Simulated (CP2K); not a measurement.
# ZrS2 at PBE/SZV: moving one setting at a time, part 2 of 2

Aim: start from a run with usual settings and see what each changed setting does to the results.

CP2K 2026.2. The steps go on from the part before.

## 5. Change: KPOINTS = 2x2x2

Contents of run.inp:

```
&GLOBAL
 PROJECT run
 RUN_TYPE ENERGY_FORCE
 PRINT_LEVEL LOW
&END GLOBAL
&FORCE_EVAL
 METHOD QS
 STRESS_TENSOR ANALYTICAL
 &DFT
  BASIS_SET_FILE_NAME BASIS_MOLOPT
  POTENTIAL_FILE_NAME GTH_POTENTIALS
  &QS
   EXTRAPOLATION USE_GUESS
  &END QS
  &MGRID
   CUTOFF 350
   REL_CUTOFF 50
  &END MGRID
  &XC
   &XC_FUNCTIONAL PBE
   &END XC_FUNCTIONAL
  &END XC
  &KPOINTS
   SCHEME MONKHORST-PACK 2 2 2
   SYMMETRY F
   FULL_GRID F
  &END KPOINTS
  &SCF
   ADDED_MOS 9
   EPS_SCF 1e-6
   MAX_SCF 80
   &DIAGONALIZATION
   &END DIAGONALIZATION
   &MIXING
    METHOD BROYDEN_MIXING
    ALPHA 0.3
   &END MIXING
   &SMEAR
    METHOD FERMI_DIRAC
    ELECTRONIC_TEMPERATURE [K] 232
   &END SMEAR
   &PRINT
    &ITERATION_INFO
    &END ITERATION_INFO
   &END PRINT
  &END SCF
  &PRINT
   &BAND_STRUCTURE
    FILE_NAME bands.bs
    ADDED_MOS 6
    &KPOINT_SET
     UNITS B_VECTOR
     SPECIAL_POINT 0.00000000 0.00000000 0.00000000
     NPOINTS 0
    &END KPOINT_SET
    &KPOINT_SET
     UNITS B_VECTOR
     SPECIAL_POINT -0.50000000 -0.50000000 -0.50000000
     NPOINTS 0
    &END KPOINT_SET
    &KPOINT_SET
     UNITS B_VECTOR
     SPECIAL_POINT -0.50000000 -0.18519452 -0.81480548
     NPOINTS 0
    &END KPOINT_SET
    &KPOINT_SET
     UNITS B_VECTOR
     SPECIAL_POINT -0.18519452 0.18519452 -0.50000000
     NPOINTS 0
    &END KPOINT_SET
    &KPOINT_SET
     UNITS B_VECTOR
     SPECIAL_POINT 0.00000000 0.00000000 -0.50000000
     NPOINTS 0
    &END KPOINT_SET
    &KPOINT_SET
     UNITS B_VECTOR
     SPECIAL_POINT 0.00000000 0.34259726 -0.34259726
     NPOINTS 0
    &END KPOINT_SET
    &KPOINT_SET
     UNITS B_VECTOR
     SPECIAL_POINT -0.34259726 0.00000000 -0.65740274
     NPOINTS 0
    &END KPOINT_SET
    &KPOINT_SET
     UNITS B_VECTOR
     SPECIAL_POINT -0.50000000 0.00000000 -0.50000000
     NPOINTS 0
    &END KPOINT_SET
    &KPOINT_SET
     UNITS B_VECTOR
     SPECIAL_POINT 0.22395800 0.22395800 -0.41666700
     NPOINTS 0
    &END KPOINT_SET
    &KPOINT_SET
     UNITS B_VECTOR
     SPECIAL_POINT 0.00000000 0.00000000 -0.35000000
     NPOINTS 0
    &END KPOINT_SET
   &END BAND_STRUCTURE
  &END PRINT
 &END DFT
 &SUBSYS
  &CELL
   A 6.50685568 0.00000000 0.00000000
   B 5.53038458 3.42841321 0.00000000
   C 5.53038458 1.57514872 3.04514756
  &END CELL
  &COORD
   SCALED
   Zr -0.00011665 -0.00011665 -0.00011665
   S 0.41789239 0.41789239 0.41789239
   S 0.24889093 0.24889093 0.24889093
  &END COORD
  &KIND Zr
   BASIS_SET SZV-MOLOPT-SR-GTH
   POTENTIAL GTH-PBE
  &END KIND
  &KIND S
   BASIS_SET SZV-MOLOPT-SR-GTH
   POTENTIAL GTH-PBE
  &END KIND
 &END SUBSYS
 &PRINT
  &STRESS_TENSOR
  &END STRESS_TENSOR
  &FORCES
  &END FORCES
 &END PRINT
&END FORCE_EVAL
```

The run is started by

```sh
$ cp2k.psmp -i run.inp
```

Standard output (excerpt; [...] marks lines left out):

```text
[...]
 CP2K| version string:                                       CP2K version 2026.2
[...]
                             - Atoms:                                          3
[...]
                             - Spherical basis functions:                     18
[...]
 Number of electrons:                                                         24
[...]
     1 NoMix/Diag. 0.30E+00    0.4     2.03632391       -67.2655061453 -6.73E+01
[...]
    13 Broy./Diag. 0.30E+00    0.7     0.00000037       -67.3012834201  7.43E-06
  *** SCF run converged in    13 steps ***
[...]
  Overlap energy of the core charge distribution:               0.00000000000081
  Self energy of the core charge distribution:               -134.78814974727553
  Core Hamiltonian energy:                                     32.75018615832552
  Hartree energy:                                              45.68520421380289
  Exchange-correlation energy:                                -10.94852404497622
  Electronic entropic energy:                                  -0.00000000000000
  Fermi energy:                                                 0.30841663047221
  Total energy:                                               -67.30128342012254
  Total energy (extrapolated to T->0):                        -67.30128342012254
[...]
 ENERGY| Total FORCE_EVAL ( QS ) energy [hartree]            -67.301279541164376
 FORCES| Atomic forces [hartree/bohr]
 FORCES|   Atom     x               y               z               |f|
 FORCES|      1  4.68951252E-04  1.33542630E-04  8.12413148E-05   4.94316763E-04
 FORCES|      2 -1.62833061E-02 -4.63775966E-03 -2.82247742E-03   1.71645347E-02
 FORCES|      3  1.58160395E-02  4.50469686E-03  2.74152813E-03   1.66719938E-02
 FORCES| Sum     1.68469813E-06  4.79831084E-07  2.92023232E-07
 FORCES| Total atomic force                                       1.77587253E-06
 STRESS| Analytical stress tensor [bar]
 STRESS|                        x                   y                   z
 STRESS|      x       -5.37757321709E+04   1.85231942979E+03   1.12743426895E+03
 STRESS|      y        1.85231942979E+03  -5.97518566327E+04   3.21289774349E+02
 STRESS|      z        1.12743426895E+03   3.21289774349E+02  -6.00842028894E+04
 STRESS| 1/3 Trace                                            -5.78705972310E+04
 STRESS| Determinant                                          -1.92773552785E+14
[...]
```

Wall time 11 s (2 threads of Arm Neoverse V2, shared host); peak memory 0.38 GiB.

Neither run has a gap; the energy moves by +89.3 meV/atom.

## 6. Change: KPOINTS = 4x4x4

run.inp: that of step 5 with these lines changed.

```diff
@@ -23,3 +23,3 @@
   &KPOINTS
-   SCHEME MONKHORST-PACK 2 2 2
+   SCHEME MONKHORST-PACK 4 4 4
    SYMMETRY F
```

The run is started by

```sh
$ cp2k.psmp -i run.inp
```

Standard output (excerpt; [...] marks lines left out):

```text
[...]
 CP2K| version string:                                       CP2K version 2026.2
[...]
                             - Atoms:                                          3
[...]
                             - Spherical basis functions:                     18
[...]
 Number of electrons:                                                         24
[...]
     1 NoMix/Diag. 0.30E+00    0.5     2.03478714       -67.2655061453 -6.73E+01
[...]
    16 Broy./Diag. 0.30E+00    0.8     0.00000016       -67.3119888801  1.04E-06
  *** SCF run converged in    16 steps ***
[...]
  Overlap energy of the core charge distribution:               0.00000000000081
  Self energy of the core charge distribution:               -134.78814974727553
  Core Hamiltonian energy:                                     32.68874441823300
  Hartree energy:                                              45.71822601815971
  Exchange-correlation energy:                                -10.93064772448839
  Electronic entropic energy:                                  -0.00016184471464
  Fermi energy:                                                 0.29219298876269
  Total energy:                                               -67.31198888007555
  Total energy (extrapolated to T->0):                        -67.31190795771823
[...]
 ENERGY| Total FORCE_EVAL ( QS ) energy [hartree]            -67.311987626092147
 FORCES| Atomic forces [hartree/bohr]
 FORCES|   Atom     x               y               z               |f|
 FORCES|      1  4.91580421E-04  1.40067853E-04  8.52264290E-05   5.18202526E-04
 FORCES|      2 -1.59462023E-02 -4.54181196E-03 -2.76410167E-03   1.68092142E-02
 FORCES|      3  1.54564343E-02  4.40226033E-03  2.67918941E-03   1.62929222E-02
 FORCES| Sum     1.81246478E-06  5.16221225E-07  3.14170107E-07
 FORCES| Total atomic force                                       1.91055379E-06
 STRESS| Analytical stress tensor [bar]
 STRESS|                        x                   y                   z
 STRESS|      x       -5.68975653004E+04   2.19541382136E+03   1.33620380213E+03
 STRESS|      y        2.19541382136E+03  -6.39808989522E+04   3.80635270808E+02
 STRESS|      z        1.33620380213E+03   3.80635270808E+02  -6.43745516244E+04
 STRESS| 1/3 Trace                                            -6.17510052923E+04
 STRESS| Determinant                                          -2.33911387883E+14
[...]
```

It took 14 s on 2 threads of Arm Neoverse V2, shared host; peak memory 0.38 GiB.

Neither run has a gap; the energy moves by -7.8 meV/atom.

## 7. Change: ALPHA = 0.6

run.inp: that of step 6 with these lines changed.

```diff
@@ -23,3 +23,3 @@
   &KPOINTS
-   SCHEME MONKHORST-PACK 4 4 4
+   SCHEME MONKHORST-PACK 5 5 5
    SYMMETRY F
@@ -35,3 +35,3 @@
     METHOD BROYDEN_MIXING
-    ALPHA 0.3
+    ALPHA 0.6
    &END MIXING
```

The run is started by

```sh
$ cp2k.psmp -i run.inp
```

Standard output (excerpt; [...] marks lines left out):

```text
[...]
 CP2K| version string:                                       CP2K version 2026.2
[...]
                             - Atoms:                                          3
[...]
                             - Spherical basis functions:                     18
[...]
 Number of electrons:                                                         24
[...]
     1 NoMix/Diag. 0.60E+00    0.5     1.22726686       -67.2655061453 -6.73E+01
[...]
    15 Broy./Diag. 0.60E+00    0.8     0.00000043       -67.3111277817  1.17E-07
  *** SCF run converged in    15 steps ***
[...]
  Overlap energy of the core charge distribution:               0.00000000000081
  Self energy of the core charge distribution:               -134.78814974727553
  Core Hamiltonian energy:                                     32.69096306376694
  Hartree energy:                                              45.71696082949902
  Exchange-correlation energy:                                -10.93074983665337
  Electronic entropic energy:                                  -0.00015209136311
  Fermi energy:                                                 0.29041651621190
  Total energy:                                               -67.31112778173477
  Total energy (extrapolated to T->0):                        -67.31105173605322
[...]
 ENERGY| Total FORCE_EVAL ( QS ) energy [hartree]            -67.311127642224207
 FORCES| Atomic forces [hartree/bohr]
 FORCES|   Atom     x               y               z               |f|
 FORCES|      1  7.47648426E-04  2.13045484E-04  1.29644376E-04   7.88146060E-04
 FORCES|      2 -1.69906632E-02 -4.83931892E-03 -2.94517011E-03   1.79102113E-02
 FORCES|      3  1.62448310E-02  4.62679074E-03  2.81584057E-03   1.71239799E-02
 FORCES| Sum     1.81628424E-06  5.17309044E-07  3.14832157E-07
 FORCES| Total atomic force                                       1.91457995E-06
 STRESS| Analytical stress tensor [bar]
 STRESS|                        x                   y                   z
 STRESS|      x       -6.27973187422E+04  -2.11930228303E+02  -1.28905649334E+02
 STRESS|      y       -2.11930228303E+02  -6.21141651517E+04  -3.65719989047E+01
 STRESS|      z       -1.28905649334E+02  -3.65719989047E+01  -6.20763152946E+04
 STRESS| 1/3 Trace                                            -6.23292663962E+04
 STRESS| Determinant                                          -2.42131161124E+14
[...]
```

It took 14 s on 2 threads of Arm Neoverse V2, shared host; peak memory 0.38 GiB.

Neither run has a gap; the energy moves by 0.0 meV/atom.

## 8. Change: BASIS_SET = DZVP-MOLOPT-GTH

run.inp: that of step 7 with these lines changed.

```diff
@@ -35,3 +35,3 @@
     METHOD BROYDEN_MIXING
-    ALPHA 0.6
+    ALPHA 0.3
    &END MIXING
@@ -116,3 +116,3 @@
   &KIND Zr
-   BASIS_SET SZV-MOLOPT-SR-GTH
+   BASIS_SET DZVP-MOLOPT-GTH
    POTENTIAL GTH-PBE
@@ -120,3 +120,3 @@
   &KIND S
-   BASIS_SET SZV-MOLOPT-SR-GTH
+   BASIS_SET DZVP-MOLOPT-GTH
    POTENTIAL GTH-PBE
```

The run is started by

```sh
$ cp2k.psmp -i run.inp
```

Standard output:

```text
[... start of the log left out ...]
 * /| |                                                                        *
 *******************************************************************************

 ===== Routine Calling Stack =====

            3 read_qs_kind
            2 create_qs_kind_set
            1 CP2K

Program received signal SIGABRT: Process abort signal.

Backtrace for this error:
#0  0x5196d615f957 in ???
#1  0x5196f6a14cac in __pthread_kill_implementation
#2  0x5196f69bbfb7 in raise
#3  0x5196f69a5d37 in abort
#4  0x5196d6832d83 in ???
#5  0x5196d6834297 in ???
#6  0x5196d678551b in ???
#7  0x5196d646c01b in ???
#8  0x5196d6474daf in ???
#9  0x5196d6547903 in ???
#10  0x5196d6403803 in ???
#11  0x5196d620546f in ???
#12  0x5196d6ae6783 in ???
#13  0x5196d6ae9d0b in ???
#14  0x5196d6200db3 in ???
#15  0x5196d61fef13 in ???
#16  0x5196f69a6573 in __libc_start_call_main
#17  0x5196f69a6657 in __libc_start_main_impl
#18  0x5196d61ff06f in ???
#19  0xffffffffffffffff in ???
```

It took 0.21 s on 2 threads of Arm Neoverse V2, shared host; peak memory 0.13 GiB.

The program refused the job.

## 9. Results

This closing draws on all 2 parts.

| change | ends | gap (eV) | energy (meV/atom) | pressure (GPa) | time |
| --- | --- | --- | --- | --- | --- |
| none | converged | -0.02 | 0 | -6.2 | 13 s |
| EPS_SCF = 1e-9 | converged | 0.00 | 0.0 | 0.0 | 20 s |
| ELECTRONIC_TEMPERATURE = 1000 | converged | +0.02 | -7.7 | 0.0 | 13 s |
| KPOINTS = 2x2x2 | converged | 0.00 | +89.3 | +0.4 | 11 s |
| KPOINTS = 4x4x4 | converged | -0.03 | -7.8 | +0.1 | 14 s |
| ALPHA = 0.6 | converged | 0.00 | 0.0 | 0.0 | 14 s |
| BASIS_SET = DZVP-MOLOPT-GTH | refused | – | – | – | 0.21 s |

The first row holds values, the others changes from it. Keys are the program's: temperature in eV (tblite) or K (CP2K), cutoffs in Ry, CUTOFP in Å. Among the numerical settings, KPOINTS = 2x2x2 moves the energy most (+89.3 meV/atom). 1 of the 6 changes gave no result. The changed runs test settings; they are no properties of the crystal.
